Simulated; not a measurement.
# Th2N3 (001): surface energy and levels

This session takes Th2N3 and sets out to cut the (001) surface, relax it and get its surface energy and levels.

Program: an electronic-structure code. Level of theory: DFT PBE, scalar-relativistic, plane waves, PAW. These are calculated values, not measurements.

## Step 1: The structure to begin with

Symmetry: P-3m1, No. 164, trigonal system. The conventional cell has a = 3.915 Å, b = 3.915 Å, c = 6.148 Å, α = 90.00°, β = 90.00°, γ = 120.00°. Th (site symmetry 3m) has 7 N at 2.36 to 2.73 Å as nearest neighbours. N (site symmetry -3m) is surrounded by 6 Th at 2.73 Å. N (site symmetry 3m) has 4 Th at 2.36 to 2.41 Å as nearest neighbours.

As a file:

```cif
data_structure
_symmetry_space_group_name_H-M 'P 1'
_symmetry_Int_Tables_number 1
_cell_length_a 3.9148
_cell_length_b 3.9148
_cell_length_c 6.1481
_cell_angle_alpha 90.000
_cell_angle_beta 90.000
_cell_angle_gamma 120.000
_cell_volume 81.60
loop_
_atom_site_label
_atom_site_type_symbol
_atom_site_fract_x
_atom_site_fract_y
_atom_site_fract_z
_atom_site_occupancy
Th1 Th 0.33333 0.66667 0.24915 1
Th2 Th 0.66667 0.33333 0.75085 1
N1 N 0.00000 0.00000 0.00000 1
N2 N 0.33333 0.66667 0.64148 1
N3 N 0.66667 0.33333 0.35852 1
```

It is the result of an earlier relaxation at this level (volume 16.32 Å³/atom; gap on the mesh: none (metal)).

## Step 2: The bulk in the cell of the plane

Contents of input.yaml:

```yaml
crystal:
  lattice:
    - [3.9148184088, 0.0, 0.0]
    - [-1.9574092044, 3.3903321932, 0.0]
    - [0.0, 0.0, 6.1481106671]
  atoms:
    - { symbol: Th, position: [0.3333333333, 0.6666666667, 0.2491456901] }
    - { symbol: Th, position: [0.6666666667, 0.3333333333, 0.7508543099] }
    - { symbol: "N", position: [0.0, 0.0, 0.0] }
    - { symbol: "N", position: [0.3333333333, 0.6666666667, 0.6414783918] }
    - { symbol: "N", position: [0.6666666667, 0.3333333333, 0.3585216082] }
basis:
  ecutwfc: 420
kpoints:
  mp_grid: { grid: [9, 9, 6] }
hamiltonian:
  xc: pbe
scf:
  occupations: { method: gaussian, width: 0.1 }
output:
  forces: true
  stress: true
  eigenvalues: true
```

The run is started by

```bash
dft run input.yaml --threads 2 --pin off --max-ram 5632MiB --backend cpu --events-out ev --progress --plain --runs-dir out
```

Output, shortened:

```text
Warning: RAYON_NUM_THREADS=2 ignored (pool sized by the plan → 2); use --threads N
[...]
Pseudopotentials: kind: paw
Pseudopotential: Th, paw, valence charge 12, recommended cutoff 420 eV (normal), Th.paw
Pseudopotential: N, paw, valence charge 5, recommended cutoff 420 eV (normal), N.paw
Functional definition: PBE
[...]
Crystal: 5 atoms, lattice volume = 81.601 Å³
Basis set: ecut = 420 eV, 1617 PW (Γ), exchange–correlation on 54×54×90 points (8 copies of the dense FFT grid, shifted against one another)
Bands: 25, of which v1, the nominal top of the filled ones, is band 20 counted from 1 (19 counted from 0)
Symmetry: 12 space group operations
Space group: P-3m1 (ITA 164), of the structure as read, at distance tolerance 4.3e-5 Å
[...]
SCF converged after 8 iterations
Free energy (F): -27626.031130 eV
[...]
E sigma→0 (E₀):  -27626.021817 eV
Entropy (-TS):   -0.018627 eV (-3.725 meV/atom)
Fermi energy:    13.015811 eV
[...]
--- Forces (eV/Å), atoms counted from 1 ---
  atom   1  Th     0.00000000    -0.00000000    -0.00954289
  atom   2  Th    -0.00000000     0.00000000     0.00954289
  atom   3  N     -0.00000000     0.00000000     0.00000000
  atom   4  N     -0.00000000     0.00000000    -0.00329118
  atom   5  N      0.00000000     0.00000000     0.00329118
[...]
--- Stress (GPa, compression-positive) ---
       -0.059949       0.000000      -0.000000
        0.000000      -0.059949       0.000000
       -0.000000      -0.000000       0.052970
  P = ⅓ Tr σ = -0.0223 GPa (-0.223 kbar)
--- Band table (eV; the first three rows and the last of 62) ---
[... band rows left out ...]
[...]
```

It took 3.7 s on 2 threads of Arm Neoverse V2, shared host; peak memory 0.41 GiB.

## Step 3: Changed: mp_grid.shift [0.5, 0.5, 0.5]

input.yaml: that of step 2 with these lines changed.

```diff
@@ -14,3 +14,3 @@
 kpoints:
-  mp_grid: { grid: [9, 9, 6] }
+  mp_grid: { grid: [9, 9, 6], shift: [0.5, 0.5, 0.5] }
 hamiltonian:
@@ -21,3 +21,3 @@
   forces: true
+  eigenvalues: true
   stress: true
-  eigenvalues: true
```

The run is started by

```bash
dft run input.yaml --threads 2 --pin off --max-ram 5632MiB --backend cpu --events-out ev --progress --plain --runs-dir out
```

Output, shortened:

```text
Warning: crystal.symmetry: narrowed to the stabiliser of the k-point mesh — unitary ops 12 → 4; excluded 8 operations that carry a point of the 9×9×6 mesh (shift [0.5, 0.5, 0.5]) off the mesh (the run samples exactly the mesh kpoints.mp_grid names, as under crystal.symmetry.detect: false, [...]
Warning: RAYON_NUM_THREADS=2 ignored (pool sized by the plan → 2); use --threads N
[...]
Pseudopotentials: kind: paw
Pseudopotential: Th, paw, valence charge 12, recommended cutoff 420 eV (normal), Th.paw
Pseudopotential: N, paw, valence charge 5, recommended cutoff 420 eV (normal), N.paw
[...]
Fermi energy:    13.003385 eV
[...]
--- Forces (eV/Å), atoms counted from 1 ---
  atom   1  Th     0.00455555    -0.00263015     0.00368263
  atom   2  Th    -0.00455555     0.00263015    -0.00368263
  atom   3  N      0.00000000    -0.00000000     0.00000000
  atom   4  N      0.00431050    -0.00248867     0.00419549
  atom   5  N     -0.00431050     0.00248867    -0.00419549
[...]
--- Stress (GPa, compression-positive) ---
       -0.042363      -0.006057      -0.016301
       -0.006057      -0.049358       0.009412
       -0.016301       0.009412       0.113373
  P = ⅓ Tr σ = 0.0072 GPa (0.072 kbar)
--- Band table (eV; the first three rows and the last of 135) ---
[... band rows left out ...]
[...]
```

Wall time 7.7 s (2 threads of Arm Neoverse V2, shared host); peak memory 0.5 GiB.

```csv
run,ending,energy change,pressure (GPa),gap (eV),force (eV/Å),cycles,time
step 2,converged,0,0.0,0.00,0.01,8,3.7 s
variant,converged,+0.2 meV/atom,0.0,0.00,0.01,8,7.7 s
```

Changing the k-point mesh leaves the energy as it was (+0.2 meV/atom). Cost: 7.7 s against 3.7 s.

The bulk reference has the slab's in-plane cell, mesh and smearing. Its energy with the smearing taken to zero: -5525.2044 eV/atom.

## Step 4: Cutting the (001) slab

Planes are indexed in the bulk's conventional cell (P-3m1 (No. 164)), a = 3.915 Å, b = 3.915 Å, c = 6.148 Å, α = 90.00°, β = 90.00°, γ = 120.00°.

Cut from the relaxed bulk: a (001) slab, 10.6 Å thick as cut, with 15 Å of vacuum; its outer planes are N (top) and N (bottom).

The slab as cut. Its planes from the bottom up:

```csv
plane,atoms per cell,height over the lowest (Å)
1,N,0.00
2,Th,0.67
3,N,2.20
4,Th,3.74
5,N,4.41
6,N,6.15
7,Th,6.82
8,N,8.35
9,Th,9.88
10,N,10.56
```

(Part 1 of 3 ends here.)
